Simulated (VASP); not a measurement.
**Li2S in VASP: one cell, several levels of theory**

Antifluorite Li2S, under +5.0 % shear in the xy plane is computed at one geometry. Runs: PBE, r2SCAN. The results are then set beside those of the unnamed code for the same cell.

The runs shown are made with VASP 6.6.1. PAW datasets, plane waves. The values are computed, spin-unpolarised, and not measurements.

### 1 The cell

The cell comes from an earlier relaxation with r2SCAN in another program, then strained, with the atoms relaxed again.

It is orthorhombic, Immm (No. 71); conventional cell a = 3.923 Å, b = 4.124 Å, c = 5.691 Å, 15.35 Å³ an atom. Near S stand 8 Li at 2.43–2.50 Å; near Li stand 4 S at 2.43–2.50 Å.

As a file:

Space group Immm (No. 71). a = 3.923 Å, b = 4.124 Å, c = 5.691 Å, α = 90.00°, β = 90.00°, γ = 90.00°
```csv
atom,site,symmetry,x,y,z
S,2a,mmm,0.0000,0.0000,0.0000
Li,4j,mm2,0.0000,0.5000,0.2473
```

### 2 PBE

INCAR reads:

```
ENCUT = 520.000000
SIGMA = 0.020000
EDIFF = 1.00e-07
GGA = PE
PREC = Accurate
IBRION = -1
ISIF = 2
ISMEAR = -1
NBANDS = 13
NELM = 120
NSW = 0
LASPH = .TRUE.
LCHARG = .TRUE.
LELF = .TRUE.
LWAVE = .FALSE.
LREAL = .FALSE.
```

KPOINTS reads:

```
KPOINTS created by Atomic Simulation Environment
0
Gamma
8 8 8
0 0 0
```

KPOINTS_OPT reads:

```
special points
7
Reciprocal
0.0000000000 0.0000000000 0.0000000000 1
0.5000000000 0.0000000000 0.5000000000 1
0.6250000000 0.2500000000 0.6250000000 1
0.3750000000 0.3750000000 0.7500000000 1
0.5000000000 0.5000000000 0.5000000000 1
0.5000000000 0.2500000000 0.7500000000 1
0.5000000000 0.5000000000 0.0000000000 1
```

POSCAR reads:

```
S  Li
 1.0000000000000000
     0.0711323554000000    2.8452942165000001    2.8452942165000001
     2.8452942165000001    0.0711323554000000    2.8452942165000001
     2.9164265719000002    2.9164265719000002    0.0000000000000000
 S   Li
   1   2
Cartesian
  0.0000000000000000  0.0000000000000000 -0.0000000000000000
  1.4582132859500003  1.4582132859500003  1.4071536230251107
  4.3746398578500019  4.3746398578500010  4.2834348099748905
```

The run uses the recommended PBE PAW datasets (12 valence electrons a neutral cell).

Launch:

```sh
$ mpirun -np 1 vasp_std
```

### 3 r2SCAN at this geometry

INCAR reads:

```
ENCUT = 520.000000
SIGMA = 0.010000
EDIFF = 1.00e-07
ALGO = Normal
METAGGA = R2SCAN
PREC = Accurate
IBRION = -1
ISIF = 2
ISMEAR = 0
NBANDS = 13
NELM = 120
NSW = 0
LASPH = .TRUE.
LCHARG = .TRUE.
LELF = .TRUE.
LWAVE = .FALSE.
LREAL = .FALSE.
```

KPOINTS is that of step 2.

KPOINTS_OPT is that of step 2.

POSCAR is that of step 2.

**Question.** What will these runs give? Wanted: for each run, gap; pressure; the unnamed code: gap; the unnamed code: pressure.

**Answer**, as computed:

| level | gap (eV) | pressure (GPa) | unnamed code: gap (eV) | unnamed code: pressure (GPa) |
| --- | --- | --- | --- | --- |
| PBE | 3.27 | 0.32 | 3.28 | 0.41 |
| r2SCAN | 3.74 | -0.17 | 3.76 | 0.09 |

What this shows: The gap runs from 3.27 eV (PBE) to 3.74 eV (r2SCAN). The two programs agree on the gap within 0.02 eV, far less than the spread between functionals. Datasets and cutoffs are each program's own.

Wall times with 3 atoms in the input: PBE single point, 44 s; r2SCAN single point, 3.6 min. They ran on one MPI rank of Intel Xeon Platinum 8488C. This isn't a like-for-like benchmark. The hosts were shared with other jobs, which can slow a run.
